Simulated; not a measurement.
System: BiHO (dumbbells prototype, strained and with displaced atoms), 3 atoms in the cell.

Level of theory: PBE, plane waves, PAW datasets (earlier set, tuned by hand).

Cutoff 930 eV; k-mesh 2×2×2 shifted by (0.5, 0.5, 0.5) steps; Fermi–Dirac smearing of 0.15 eV; no spin polarisation; no spin–orbit coupling.

```xyz
3
Lattice="-3.2657 0.0014 3.1125 -0.0486 3.0488 3.0653 -3.1968 3.0271 0.0703" Properties=species:S:1:pos:R:3:forces:R:3 pbc="T T T" pressure_GPa=-10.47
Bi   -3.3358    1.8428    2.2176   -0.4582    0.5926    0.5768
O    -6.2137    4.6504    4.9956   -1.4275    1.5498    1.4850
H    -6.8581    5.3122    5.6503    1.8857   -2.1424   -2.0619
```

Forces are in eV/Å.

```
Largest force        : 3.521 eV/Å on H3
Smearing term TS     : 10.0 meV/atom
Valence electrons    : 30
Irreducible k-points : 4
CPU time             : about 6 core-seconds on a shared host
```

The stress includes the program's correction for the finite plane-wave basis.

The k-mesh is coarse, so these values belong to this mesh and can lie far from the converged ones. The elements were drawn onto a prototype; most such cells aren't known phases. Spin–orbit coupling is left out, which matters for 6p elements such as Tl, Pb and Bi.
